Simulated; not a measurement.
The calculation used DFT PBE, scalar-relativistic, plane waves, PAW. Settings: cutoff 420 eV, Γ-centred meshes spaced at most about 0.3 Å⁻¹, and about 0.25 Å⁻¹ or finer for metals (2π included), Gaussian smearing. No spin polarisation.

Each guess is relaxed in cell and atoms at zero pressure, on a coarse mesh first where it starts far from rest and then on a converged one. The steps can't lower the symmetry of the start, but it can rise. Energies are static (0 K, no zero-point motion).

Two unrelaxed guesses for Ta2Si3:

A.

```xyz
5
Lattice="4.3482 0.0000 0.0000 0.0000 4.3482 0.0000 0.0000 0.0000 4.4234" Properties=species:S:1:pos:R:3 pbc="T T T"
Ta    0.0000    2.1741    2.2117
Ta    2.1741    0.0000    2.2117
Si    2.1741    2.1741    0.0000
Si    2.1741    2.1741    2.2117
Si    0.0000    0.0000    0.0000
```

B.

```xyz
5
Lattice="4.9733 0.0000 0.0000 -2.4866 4.3070 0.0000 0.0000 0.0000 3.5950" Properties=species:S:1:pos:R:3 pbc="T T T"
Ta    0.0000    2.8713    1.7975
Ta    2.4867    1.4356    1.7975
Si    2.4866    0.0000    0.0000
Si   -1.2433    2.1535    0.0000
Si    1.2433    2.1535    0.0000
```

Question: Which guess leads to the lower structure, and by how much?

Answer: B ends lower, by 0.97 eV/atom. A: P4/mmm at 16.7 Å³/atom → P4/mmm at 19.0 Å³/atom; B: P6/mmm at 15.4 Å³/atom → P6/mmm at 19.9 Å³/atom. Counting Si atoms around Ta (those within 1.25 times the shortest such distance or 1.15 times the sum of covalent radii; a plus sign parts nearer from farther groups), the end of A has Ta 2+8 and the end of B has Ta 6. The end of A holds Si–Si chains (shortest 2.11 Å); in the end of B the shortest Si–Si distance is 2.58 Å, near bonding range too. End of A. Conventional cell: a = 4.739 Å, c = 4.222 Å. Around Ta lie 2 Si at 2.37 Å and 8 Si at 3.17 Å; Si on its first site has 2 Si at 2.11 Å, 8 Ta at 3.17 Å and 4 Si at 3.35 Å; around Si on its second site lie 2 Si at 2.11 Å and 4 Ta at 2.37 Å; 1 more site not described. End of B. Conventional cell: a = 5.154 Å, c = 4.332 Å. Around Ta lie 6 Si at 2.63 Å and 3 Ta at 2.98 Å; Si has 4 Si at 2.58 Å and 4 Ta at 2.63 Å.

Ends held by symmetry can be saddle points. Neither end is the lowest form computed: that has space group C2/m (No. 12) and lies 0.31 eV/atom below the better end. Even the lowest of the cells shown lies +0.07 eV/atom against the elements. Spin–orbit coupling, which can matter for Ta, is left out. Some structure types and database cells were kept out of the candidates from the start, so a known form may be missing.
